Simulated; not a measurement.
A free-standing MXene monolayer of Hf2CS2, relaxed with r2SCAN. The sheet's in-plane cell has a = 3.447 Å, b = 3.447 Å (γ = 120.0°), and its outermost atoms lie 5.69 Å apart along the normal. Around C lie 6 Hf at 2.39 Å; around Hf lie 3 C at 2.39 Å and 3 S at 2.51 Å; around S lie 3 Hf at 2.51 Å.

```
C Hf S
1.0
     3.44704    0.00000    0.00000
    -1.72352    2.98522    0.00000
     0.00000    0.00000   35.30963
C Hf S
1 2 2
Direct
  0.00000 0.00000 0.28321
  0.33333 0.66667 0.32069
  0.66667 0.33333 0.24573
  0.66667 0.33333 0.36379
  0.33333 0.66667 0.20263
```
Two periodic directions, a and b.

The questions ask for values computed with a PAW code on this geometry. Non-magnetic throughout. Whether this structure exists isn't addressed.

Task: What gap does LDA give, and where are the band edges?

Result: With LDA the bands overlap by 0.61 eV (counted from 1, band 34 peaks at Γ and band 35 bottoms out at M): no gap.

Task: Estimate the gap with PBE on 12×12×1.

Result: With PBE the bands overlap by 0.53 eV (counted from 1, band 34 peaks at Γ and band 35 bottoms out at M): no gap.

Task: How does the gap change from LDA to PBE+SOC (12×12×1)?

Result: PBE+SOC gives no gap: the lowest nominally empty band dips 0.58 eV below the top of the last filled one (its bottom at M, the top at Γ), so the cell is a metal or semimetal at this level. Spin-orbit coupling itself accounts for -0.053 eV.

Task: How does the gap change from LDA to r2SCAN (12×12×1)?

Result: With r2SCAN the bands overlap by 0.34 eV (counted from 1, band 34 peaks at Γ and band 35 bottoms out at M): no gap.

Only the levels marked +SOC include spin-orbit coupling.

For some runs the program warns that the potential is rough where the density is thin, which bears on empty states near the vacuum.

Time and hardware: 6 timed runs behind this (inputs of 5 atoms) took 6.7 to 74 s of wall time each (median 31 s), on 4 threads of Intel Xeon at 2.8 GHz (Skylake/Cascade Lake). Among them: LDA single point, 6.7 s; PBE band structure, 8.7 s; r2SCAN single point, 17 s; PBE relaxation, 51 s; r2SCAN relaxation, 74 s. The times give a sense of scale, and aren't a controlled comparison. The hosts were shared, so the times are rough. The program was a development build.
